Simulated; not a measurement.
An input for a plane-wave PAW code:

```yaml
crystal:
  lattice:
    - [2.0208691363, 1.1667493398, 7.2351994496]
    - [-2.0208691363, 1.1667493398, 7.2351994496]
    - [0.0, -2.3334986797, 7.2351994496]
  atoms:
    - { symbol: K, position: [0.5, 0.5, 0.5] }
    - { symbol: Gd, position: [0.0, 0.0, 0.0], spin: 7.58 }
    - { symbol: S, position: [0.2652692741, 0.2652692741, 0.2652692741] }
    - { symbol: S, position: [0.7347307259, 0.7347307259, 0.7347307259] }
basis:
  ecutwfc: 420
  ecutrho_ratio: 4
kpoints:
  mp_grid: { grid: [10, 10, 10] }
  band_path:
    path:
      - [[0.0, 0.0, 0.0], [0.5, 0.5, 0.5], [0.81599678, 0.18400322, 0.5]]
      - [[0.5, -0.18400322, 0.18400322], [0.5, 0.0, 0.0], [0.0, 0.0, 0.0], [0.34200161, -0.34200161, 0.0]]
      - [[0.65799839, 0.0, 0.34200161], [0.5, 0.0, 0.5], [0.0, 0.0, 0.0]]
    npoints: 14
hamiltonian:
  xc: pbesol
scf:
  occupations: { method: gaussian, width: 0.05 }
  lower_state_search: "off"
  n_extra_bands: 20
output:
  forces: true
  stress: true
  eigenvalues: true
  populations: true
  hubbard: { sites: [{ species: Gd, l: f }] }
  dos: { projected: true, de: 0.02, nscf_kmesh: { grid: [15, 15, 15] } }
  bader: false
magnetization:
  spin_polarized: true
checkpoint:
  read: start.run
```

The folder start.run holds the converged state of an earlier run on the same cell; the run starts from that state's density and uses only the symmetry operations that the state has.

The start was a prototype's sites filled with these elements; the Crystallography Open Database holds the compound in this structure.

Q: What will the run give?

A: Pressure 0.0 GPa, gap on the mesh 1.79 eV, site spin moments Gd 6.89 μB (PBEsol, scalar-relativistic).

The output:

```
Gd: projections on atomic orbitals take those of the free atom [Kr 4d10] 4f7 5s2 5p6 5d1 6s2, of charge +0.00 (hamiltonian.pseudopotentials.projection_atoms); the dataset's partial waves leave at most 2.5e-4 of an orbital's norm unspanned inside its sphere
scf.n_extra_bands = 20 over 20 filled bands (N_el = 39.0): the run solves 40 bands
Pseudopotentials: kind: paw
Pseudopotential: K, paw, valence charge 9, recommended cutoff 420 eV (normal), K.paw
Pseudopotential: Gd, paw, valence charge 18, recommended cutoff 420 eV (normal), Gd.paw
Pseudopotential: S, paw, valence charge 6, recommended cutoff 420 eV (normal), S.paw
Crystal: 4 atoms, lattice volume = 102.357 Å³
Basis set: ecut = 420 eV, 2011 PW (Γ), FFT grids on a1−a3, a2−a3, a3, exchange–correlation on 60×60×108 points (8 copies of the dense FFT grid, shifted against one another)
Bands: 40, of which v1, the nominal top of the filled ones, is band 20 counted from 1 (19 counted from 0)
Symmetry: 12 space group operations
Space group: R-3m (ITA 166), of the structure as read, at distance tolerance 4.7e-5 Å
Magnetic group: BNS 166.97 (UNI 1327), of the structure as read, at distance tolerance 4.7e-5 Å
k-points: 116 of 1000
Initial density: read from a saved state, or passed on in memory by an earlier SCF of this step, an earlier step, the calling program or the single point that the run made first
Starting moments: Σ|m| = 7.58 μB on 1 of 4 sites; this step starts from the density that it was given
Initial wavefunctions: pseudopotential atomic-orbital guess
Functional: x = pbesol(κ = 0.804, μ = 0.12346), c = pbesol(β = 0.046)
iter 1 solved again at ethr=2.43e-7 eV; its pass at ethr=3.10e-3 eV (dr2=9.48e-5 eV) is discarded
```

SCF trace (energy estimate counted from the last row):
```tsv
iteration	ΔE (eV)	density residual (eV)	M (μB)
1	0.000	1.02e-10	7.000
2	0.000	3.97e-11	7.000
```

```
SCF 1 converged in 2 iterations: F = -12521.456814 eV  dr2 = 3.97e-11
NSCF: frozen V_eff on 101 k-points
NSCF: frozen V_eff on 344 k-points
SCF converged after 2 iterations
Magnetization: 7.0000 μB (23.0000 up, 16.0000 down)
Absolute magnetization: 7.0450 μB (∫|ρ↑−ρ↓|, with the PAW one-centre terms)
Per-site moments (μB) at R_I (Å): [(0.00060, 1.30612), (6.89067, 1.13927), (-0.00596, 1.13927), (-0.00596, 1.13927)]
Free energy (F): -12521.456814 eV
E sigma→0 (E₀):  -12521.456814 eV
Fermi energy:    7.538725 eV
--- Per-component energies (eV) ---
  E_band       = -164.587416
  E_kinetic    = 872.768550
  E_local      = -3522.045352  (includes V_loc(G=0)·N_el)
  E_nonlocal   = 363.082551
  E_hartree    = 1430.518592
  E_xc         = -559.503706
  E_vxc        = -593.605402  (∫ρ·V_xc dr)
  E_paw        = -8277.615797  (= ΣΔE_a)
  E_vpaw       = -145.825378  (= ΣTr[D̂ρ^β])
  E_aug_tail   = 0.000000  (compensation charges beyond the density's cutoff)
  E_ewald      = -2829.554608
  E_core_change = 0.892955  (= ΣΔE_core)
  E_smearing   =  0.000000  (= −TS)
--- Forces (eV/Å), atoms counted from 1 ---
  atom   1  K      0.00000000     0.00000000     0.00000000
  atom   2  Gd     0.00000000     0.00000000     0.00000000
  atom   3  S      0.00000000     0.00000000    -0.00288180
  atom   4  S      0.00000000     0.00000000     0.00288180
--- Stress (GPa, compression-positive) ---
       -0.015649       0.000000       0.000000
        0.000000      -0.015649       0.000000
        0.000000       0.000000       0.037042
  P = ⅓ Tr σ = 0.0019 GPa (0.019 kbar)
--- Löwdin populations: 4 sites ---
  site symbol       q [e]    m [muB]
     0      K      8.2743    -0.0003
     1     Gd     17.4582     6.9913
     2      S      6.5742     0.0014
     3      S      6.5742     0.0014
--- Occupation matrices: 1 shell (Löwdin-built; ε = 2.00e-2, provisional) ---
  Gd1 f_4F up     Tr n = 6.9952  λ = 0.999 0.999 0.999 0.999 1.000 1.000 1.000
  Gd1 f_4F dn     Tr n = 0.1369  λ = 0.000 0.010 0.010 0.012 0.031 0.031 0.043
```

Absolute energies hang on the potentials; compare differences alone.

Semilocal functionals without a U place occupied f levels too high and empty ones too low, so gaps that touch them come out too small. Scalar-relativistic only: spin–orbit splittings of the heavy atoms' levels are missing. The run wasn't fully tested for a lower electronic state. Site moments are of spin, integrated over atomic spheres. No antiparallel order was tried.

Run time: the run behind this (4 atoms in its input, 2 SCF iterations) took 64 s (wall time) on 4 threads (processor not recorded). The program was a development build.
